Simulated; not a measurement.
These are results of DFT PBE, scalar-relativistic, plane waves, PAW, not measurements. All cells share a 420 eV cutoff and Γ-centred k meshes spaced at most about 0.3 Å⁻¹ (about 0.25 or finer for metals, 2π included). Cells run with spin keep no moment; the others have no spin polarisation.

Energies over the elements count from the elements' standard structures at the same level, with no fitted energy shifts.

All energies are static (0 K, no zero-point motion). Larger cells and other orderings weren't all tried, so the list isn't exhaustive.

A search for B2Ru3 gave 8 distinct relaxed structures. Coordination counts B atoms around Ru (those within 1.25 times the shortest such distance or 1.15 times the sum of covalent radii, 1.27 where that leaves under three; a slash parts the counts of unlike sites). Cells relaxed within their symmetry can be saddle points.

Question: What is the best candidate for B2Ru3?

Answer: The one with space group P6_3/mmc (No. 194), reached from: B3Ru2 type (P6_3/mmc). It has a = 2.845 Å, c = 15.623 Å, 11.0 Å³/atom, no gap on the mesh. B is surrounded by 6 Ru at 2.14–2.20 Å; Ru on a site of symmetry 3m has 3 B at 2.14 Å; Ru on a site of symmetry -6m2 is surrounded by 6 B at 2.20 Å. Its energy over the elements is −0.23 eV/atom. Whether it is stable depends on the other phases of the system, which aren't compared here. An observed structure of this formula, if there is one, may be missing.

```yaml
crystal:
  lattice:
    - [2.84497, 0.00000, 0.00000]
    - [-1.42248, 2.46382, 0.00000]
    - [0.00000, 0.00000, 15.62274]
  atoms:
    - { symbol: B, position: [0.33333, 0.66667, 0.15677] }
    - { symbol: B, position: [0.66667, 0.33333, 0.65677] }
    - { symbol: B, position: [0.33333, 0.66667, 0.34323] }
    - { symbol: B, position: [0.66667, 0.33333, 0.84323] }
    - { symbol: Ru, position: [0.33333, 0.66667, 0.93144] }
    - { symbol: Ru, position: [0.66667, 0.33333, 0.43144] }
    - { symbol: Ru, position: [0.33333, 0.66667, 0.56856] }
    - { symbol: Ru, position: [0.66667, 0.33333, 0.06856] }
    - { symbol: Ru, position: [0.33333, 0.66667, 0.75000] }
    - { symbol: Ru, position: [0.66667, 0.33333, 0.25000] }
```

Question: How much higher is the P4/mmm structure with 13.3 Å³/atom and coordination Ru 2/4 (reached from: random cell)?

Answer: 0.83 eV/atom. It has no gap on its mesh.

Question: How much higher is the R-3m structure with 11.0 Å³/atom and coordination Ru 3/6 (reached from: a cell proposed by chemical analogy)?

Answer: 104 meV/atom. It has no gap on its mesh.
